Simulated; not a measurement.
The cell of BeSe is invented: 4-connected net, two elements alternating (F-43m, No. 216). Its size is a rough estimate.

```cif
data_structure
_symmetry_space_group_name_H-M 'F-43m'
_symmetry_Int_Tables_number 216
_cell_length_a 9.0524
_cell_length_b 9.0524
_cell_length_c 9.0524
_cell_angle_alpha 90.000
_cell_angle_beta 90.000
_cell_angle_gamma 90.000
_cell_volume 741.81
loop_
_atom_site_label
_atom_site_type_symbol
_atom_site_symmetry_multiplicity
_atom_site_Wyckoff_symbol
_atom_site_fract_x
_atom_site_fract_y
_atom_site_fract_z
_atom_site_occupancy
Be1 Be 4 c 0.25000 0.25000 0.25000 1
Be2 Be 16 e 0.38598 0.11402 0.61402 1
Se1 Se 16 e 0.11402 0.11402 0.11402 1
Se2 Se 4 d 0.25000 0.25000 0.75000 1
```

Level of theory: DFT PBE, scalar-relativistic, plane waves, PAW. Cutoff 420 eV, Gaussian smearing, Γ-centred meshes. Cell and atoms relax first on a coarse mesh and then on a converged one. In between, the cell is made exact in the group found at 0.06 Å. The steps can't lower the symmetry of their start. No spin polarisation.

A guess keeps its type if space group and coordination stay and the shape of the cell changes little (axis ratios within about 15 %, angles within 6°); the volume may change.

**Question.** Does it keep its structure type, or change into something else?

**Answer.** It keeps its type. The symmetry stays F-43m (No. 216). The volume per atom grows by 23.3 %, from 18.5 to 22.9 Å³. The shortest distance goes from 2.06 Å (Be–Se) to 2.17 Å (Be–Se). Counting neighbours within 15 % of an atom's shortest distance, the start has Be 4, Se 4 and the end Be 4, Se 4.

The last run used a 4×4×4 mesh for its 10-atom cell and Gaussian smearing of 0.02 eV. Symmetry constrained the relaxation, so the result can be a saddle point.

Wall time of the runs with 10 atoms in the input, where recorded: PBE single point, 7.6 s; PBE cell relaxation (2 runs), 22 to 54 s each. They ran on one thread of Arm Neoverse V1. Launch command: `dft run input.yaml --threads 1 --pin off --max-ram 2560MiB --backend cpu --events-out ev --progress --plain --runs-dir out`. The times give a sense of scale, and aren't a controlled comparison. The hosts were shared with other jobs. The program was a development build.
